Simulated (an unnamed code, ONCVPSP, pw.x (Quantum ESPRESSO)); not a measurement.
What a changed setting does to a pw.x run (diamond Os)

Potential: optimised norm-conserving Vanderbilt (ONCV), ONCVPSP 4.0.1.1 (patched build), LDA (Perdew-Wang 92); core [Kr] 4d10 4f14, reference 5s2 5p6 5d6; waves: 5s: rc 1.75 bohr, ncon 4, nbas 8, qcut 7.6 1/bohr, 2 projectors, debl 0.4 Ha; 5p: rc 1.90 bohr, ncon 4, nbas 9, qcut 7.1 1/bohr, 3 projectors, debl 0.15 Ha; 5d: rc 2.55 bohr, ncon 3, nbas 7, qcut 5.4 1/bohr, 2 projectors, debl 3.1 Ha; local part: polynomial inside 1.50 bohr (lpopt 2, dvloc0 0 Ha); core correction: Teter function, fcfact 3, rcfact 1.65. In the s channel the program set the typed energies aside and used -4.009, 0.050 Ha. In the p channel the program set the typed energies aside and used -2.511, 0.250, 0.400 Ha.

The reference run (k-mesh 8³, cutoffs 55/220 Ry, Fermi–Dirac 0.01 Ry, mixing_beta 0.4, conv_thr 1e-9, no spin) gives -1.23 GPa at 20.501 Å³/atom, where all-electron LAPW gives -0.04 GPa. This run, with its own iteration cap, changes ecutwfc (ecutrho with it) to 3, a wrong or extreme entry chosen on purpose.

```
&control
  calculation='scf', prefix='x', pseudo_dir='./', outdir='./tmp', tstress=.true., disk_io='none'
/
&system
  ibrav=0, nat=2, ntyp=1, ecutwfc=3, ecutrho=12, nbnd=26,
  occupations='smearing', smearing='fd', degauss=0.01
/
&electrons
  conv_thr=1e-09, mixing_beta=0.4, electron_maxstep=70
/
ATOMIC_SPECIES
Os 1.0 Os.UPF
CELL_PARAMETERS angstrom
  0.00000000 2.73689634 2.73689634
  2.73689634 0.00000000 2.73689634
  2.73689634 2.73689634 0.00000000
ATOMIC_POSITIONS crystal
Os 0.0000 0.0000 0.0000
Os 0.2500 0.2500 0.2500
K_POINTS automatic
8 8 8 0 0 0
```

```bash
pw.x < Os.scf.in > Os.scf.out
```

Q: How does the run end?

A: It stops with "memory_report: more bands than PWs!".

```
Message from routine setup:
     using ibrav=0 with symmetry is DISCOURAGED, use correct ibrav instead
     lattice parameter (alat)  =       7.3143  a.u.
     unit-cell volume          =     276.6952 (a.u.)^3
     number of electrons       =        32.00
     number of Kohn-Sham states=           26
     kinetic-energy cutoff     =       3.0000  Ry
     charge density cutoff     =      12.0000  Ry
     scf convergence threshold =      1.0E-09
     Exchange-correlation= SLA  PW   NOGX NOGC
     number of k points=    29  Fermi-Dirac smearing, width (Ry)=  0.0100
     Error in routine memory_report (1):
     more bands than PWs!
```

The version of Quantum ESPRESSO was 7.5.
